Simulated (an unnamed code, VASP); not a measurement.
## One calculation of InGaP2, two programs

```
In Ga P
1.0
    -0.00459    5.66525    5.65274
     5.66525   -0.00459    5.65274
     5.66066    5.66066    0.00000
In Ga P
4 4 8
Cartesian
  0.0000 0.0000 -0.0094
  2.8303 2.8303 -0.0094
  2.8363 -0.0059 2.8255
  2.8244 5.6666 2.8255
  5.6644 2.8266 2.8293
  -0.0037 2.8340 2.8293
  2.8303 2.8303 5.6513
  5.6607 5.6607 5.6513
  1.3498 1.4805 1.4765
  4.3108 4.1801 1.4765
  4.2470 1.5322 4.2392
  6.9588 4.2439 4.2392
  1.4136 4.1285 4.2392
  4.3625 7.0774 4.2392
  4.3009 4.1901 7.0122
  7.0204 7.1313 7.0122
```

Alike in both runs: task single point; functional PBEsol; k mesh 4 × 4 × 4; occupations gaussian, width 0.02 eV; no spin polarisation.

|  | VASP | unnamed code |
| --- | --- | --- |
| version | VASP 6.6.1 | unnamed code |
| potentials or method | VASP PAW PBE potentials, release 64 (In_d, Ga_d, P) | scalar-relativistic, plane waves, PAW |
| plane-wave cutoff (eV) | 520 | 420 |
| valence electrons in the cell | 144 | 144 |

```tsv
	VASP	unnamed code	unnamed code less VASP
gap on the k mesh at the Fermi level (eV)	0.76	0.76	0.000
least direct gap on the mesh (eV)	0.76	0.76	0.000
pressure (GPa)	0.0	0.0	-0.01
rms of the force components (eV/Å)	0.005	0.001	-0.0036
```

Caveats: the PAW data sets were made with another functional, which shifts forces and pressure a little (VASP); spin-orbit coupling is left out, which moves the levels of the heavy elements. A k mesh can miss the band edges.
